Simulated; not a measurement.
A crystal relaxed with r2SCAN in a plane-wave code has space group Pmm2 (No. 25) and a = 3.113 Å, b = 6.226 Å, c = 4.399 Å.

```
atom  site       x       y       z
  Al    2g  0.0000  0.7528  0.0000
   N    2h  0.5000  0.7565  0.2444
  Al    1c  0.5000  0.0000  0.5004
   N    1a  0.0000  0.0000  0.7475
  Xx    1d  0.5000  0.5000  0.4995
   N    1b  0.0000  0.5000  0.7637
```

With r2SCAN the valence top lies at Y and the conduction bottom at X, 3.78 eV higher; the smallest vertical gap, at Γ, is 3.87 eV. The lowest empty level at Γ lies only 37 meV higher, so the place of the conduction bottom isn't settled. The PBE gap is indirect, 3.23 eV (Y to X), below the direct gap of 3.32 eV at Γ. The lowest empty level at Γ lies only 34 meV higher, so the place of the conduction bottom isn't settled. Meshes: r2SCAN 8×4×6, PBE 8×4×6. r2SCAN's ε∞ is 4.5 along all three axes, to this precision.

Question: Which element is Xx?
A. In
B. B
C. Tl
D. Ga

Answer: D. Xx is Ga: Al3GaN4, ordered on the zincblende lattice (Pmm2) with 8 atoms a cell. Al is surrounded by 4 N at 1.89–1.90 Å; N is surrounded by 3 Al at 1.89 Å and 1 Ga at 1.95 Å; N is surrounded by 4 Al at 1.90 Å; Ga is surrounded by 4 N at 1.94–1.95 Å; N is surrounded by 2 Al at 1.89 Å and 2 Ga at 1.94 Å.

These are computed values for a spin-unpolarised cell that may be hypothetical; none is a measurement.

The runs are scalar-relativistic, without spin-orbit coupling.

Timing: 5 timed runs behind this (inputs of 8 atoms) needed 8.3 s to 1.9 min of wall time each (median 37 s), on 4 threads of Arm Neoverse V2. Among them: PBE band structure, 8.3 s; r2SCAN single point, 11 s; r2SCAN relaxation, 37 s; PBE relaxation, 40 s. This isn't a like-for-like benchmark. The hosts were shared with other jobs. The program was a development build.
